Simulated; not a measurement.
All numbers below come from DFT PBE, scalar-relativistic, plane waves, PAW. Settings: cutoff 420 eV, Γ-centred meshes spaced at most about 0.3 Å⁻¹, and about 0.25 Å⁻¹ or finer for metals (2π included), Gaussian smearing. No spin polarisation.

Temperature and zero-point effects are left out.

Two relaxed structures of Cu₅SnO₂:

A.

```
Cu Sn O
1.0
     4.34230    0.00000    0.00000
    -2.17115    3.76054    0.00000
     0.00000    0.00000    6.16625
Cu Sn O
5 1 2
Direct
  0.33333 0.66667 0.81370
  0.33333 0.66667 0.18630
  0.66667 0.33333 0.18630
  0.66667 0.33333 0.81370
  0.00000 0.00000 0.00000
  0.00000 0.00000 0.50000
  0.33333 0.66667 0.50000
  0.66667 0.33333 0.50000
```

B.

```
Cu Sn O
1.0
     3.11876    0.00000    0.00000
    -1.55938    2.70092    0.00000
     0.00000    0.00000   13.38719
Cu Sn O
5 1 2
Direct
  0.66667 0.33333 0.75292
  0.33333 0.66667 0.24708
  0.66667 0.33333 0.37271
  0.00000 0.00000 0.50000
  0.33333 0.66667 0.62729
  0.00000 0.00000 0.00000
  0.66667 0.33333 0.91395
  0.33333 0.66667 0.08604
```

Question: Which would you expect to be lower, and how large is the difference?

Answer: B is lower, by 106 meV/atom. A has space group P6/mmm (No. 191), 12.6 Å³/atom and no gap on its mesh; B has space group P-3m1 (No. 164), 14.1 Å³/atom and no gap. Counting Cu or Sn atoms around O (for each partner element, those within 1.25 times its shortest distance or 1.15 times the sum of covalent radii, where it is the nearest in units of that sum or under 1.3; a plus sign parts groups by distance over the sum of covalent radii), A has O 2+3 and B has O 4. The lower one is the more open, so pressure narrows the difference. In A, around Cu on a site of symmetry 3m lie 1 O at 1.93 Å, 1 Cu at 2.30 Å, 3 Cu at 2.51 Å and 3 Cu at 2.76 Å; Sn is surrounded by 6 O at 2.51 Å and 14 Cu at 3.08–3.17 Å; around O lie 2 Cu at 1.93 Å, 3 Sn at 2.51 Å and 3 O at 2.51 Å; 1 more site not described. In B, around Cu on a site of symmetry 3m lie 1 O at 2.16 Å and 3 Cu at 2.46 Å; Sn is surrounded by 6 O at 2.14 Å and 6 Sn at 3.12 Å; O has 3 Sn at 2.14 Å and 1 Cu at 2.16 Å; 2 more sites not described. Both come from invented guesses.

In P6/mmm, P-3m1 an odd number of electrons in the primitive cell allows no gap without spin; a larger cell or a magnetic state could open one. A magnetic state wasn't ruled out in cells without spin, among them P6/mmm, P-3m1. No Hubbard U is applied to the 3d shell of Cu. Cells relaxed within their symmetry can be saddle points.
